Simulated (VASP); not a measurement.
Here is a VASP 6.6.1 calculation.

POSCAR

```
SnS
1.0
    3.7988443400      0.0000000000      0.0000000000
    0.0000000000      1.8984087800      3.5098714800
    0.0000000000     -1.8984087800      3.5098714800
Sn S
1 1
Direct
    0.0000000000      0.5057442100      0.5057442100
    0.0000000000      0.2327641000      0.2327641000
```

INCAR.step1

```
SYSTEM = SnS
PREC     = Accurate       ! precision mode
ENCUT    = 600            ! plane-wave cutoff, eV
EDIFF    = 1E-8           ! SCF threshold, eV
ISMEAR   = 0              ! smearing method
SIGMA    = 0.02           ! smearing width, eV
LREAL    = .FALSE.        ! projectors in reciprocal space
LASPH    = .TRUE.         ! aspherical terms in the spheres
NELM     = 60             ! most SCF steps
ALGO     = Normal         ! electronic algorithm
ISIF     = 3              ! what is computed and relaxed
LWAVE    = .FALSE.        ! write WAVECAR
LCHARG   = .FALSE.        ! write CHGCAR
GGA      = CA             ! functional
IBRION   = 2              ! ionic algorithm
NSW      = 40             ! ionic steps
EDIFFG   = -0.002         ! ionic threshold
```

Contents of INCAR.step2:

```
SYSTEM = SnS
PREC     = Accurate       ! precision mode
ENCUT    = 600            ! plane-wave cutoff, eV
EDIFF    = 1E-8           ! SCF threshold, eV
ISMEAR   = 0              ! smearing method
SIGMA    = 0.02           ! smearing width, eV
LREAL    = .FALSE.        ! projectors in reciprocal space
LASPH    = .TRUE.         ! aspherical terms in the spheres
NELM     = 60             ! most SCF steps
ALGO     = Normal         ! electronic algorithm
ISIF     = 3              ! what is computed and relaxed
LWAVE    = .FALSE.        ! write WAVECAR
LCHARG   = .FALSE.        ! write CHGCAR
GGA      = CA             ! functional
IBRION   = 6              ! ionic algorithm
NFREE    = 2            
POTIM    = 0.015          ! step
NSW      = 1              ! ionic steps
```

KPOINTS

```
Automatic mesh
0
G
  5 6 6
  0 0 0
```

Potentials or basis: VASP PAW LDA potentials, release 64 (Sn_d, S).

Launch:

```bash
$ cat potpaw_LDA.64/Sn_d/POTCAR potpaw_LDA.64/S/POTCAR > POTCAR
$ cp INCAR.step1 INCAR
$ mpirun -np 1 vasp_std > vasp.out
$ cp CONTCAR POSCAR
$ cp INCAR.step2 INCAR
$ mpirun -np 1 vasp_std > vasp.out
```

(1) Estimate the Voigt bulk modulus.

(2) What does it give for the highest phonon frequency at Γ, LO-TO splitting left out?

(3) What does it give for the relaxed cell?

(4) Estimate the relaxed volume.

(5) What does it give for the most unstable mode?

Results:

(1) 37 GPa.

(2) 282 cm⁻¹.

(3) a = 3.381 Å, b = 4.756 Å, c = 4.756 Å, α = 46.27°, β = 90.00°, γ = 90.00°.

(4) 27.63 Å³/atom.

(5) 87i cm⁻¹.

Caveat: some modes are imaginary; the elastic tensor has a negative eigenvalue, so either the cell is unstable as it stands or the mesh is too thin.

The LDA elastic-constant run behind this (2 atoms in its input) needed 46 min of wall time on one MPI rank of Intel Xeon Platinum 8375C (Ice Lake). The host was shared, so the time is rough.
